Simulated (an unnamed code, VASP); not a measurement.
# Two plane-wave programs on WS2

```xyz
3
Lattice="3.1236 0.0000 0.0000 -1.5618 2.7051 0.0000 0.0000 0.0000 25.0476" Properties=species:S:1:pos:R:3 pbc="T T T"
S     0.0000    1.8034   14.6754
S     0.0000    1.8034   17.8491
W     3.1236    0.0000   16.2792
```

Alike in both runs: task single point; functional PBEsol; dispersion D3(BJ); k mesh 12 × 12 × 1; occupations gaussian, width 0.04 eV; no spin polarisation.

```csv
,VASP,unnamed code
version,VASP 6.6.1,unnamed code
potentials or method,"VASP PAW PBE potentials, release 64 (S, W_sv)","scalar-relativistic, plane waves, PAW"
plane-wave cutoff (eV),520,420
valence electrons in the cell,26,26
```

|  | VASP | unnamed code | unnamed code less VASP |
| --- | --- | --- | --- |
| gap on the k mesh at the Fermi level (eV) | 1.93 | 1.93 | -0.001 |
| least direct gap on the mesh (eV) | 2.08 | 2.07 | -0.005 |
| rms of the force components (eV/Å) | 0.261 | 0.266 | +0.0048 |

The unnamed code warned: «xc_potential_rough_in_thin_density».

Caveats: the PAW data sets were made with another functional, which shifts forces and pressure a little (VASP); spin-orbit coupling is left out, which moves the levels of the heavy elements.

How long it took:

- unnamed code: 2.8 s of wall time on 2 threads of an Intel Xeon 6975P-C (Granite Rapids), started by `dft run input.yaml --threads 2 --pin off --max-ram 5120MiB --backend cpu --events-out ev --progress --plain --runs-dir out`.

Each time is that of a single run on a host shared with other jobs, which can slow it. A run may also have computed things that aren't shown. The unnamed code was a development build.
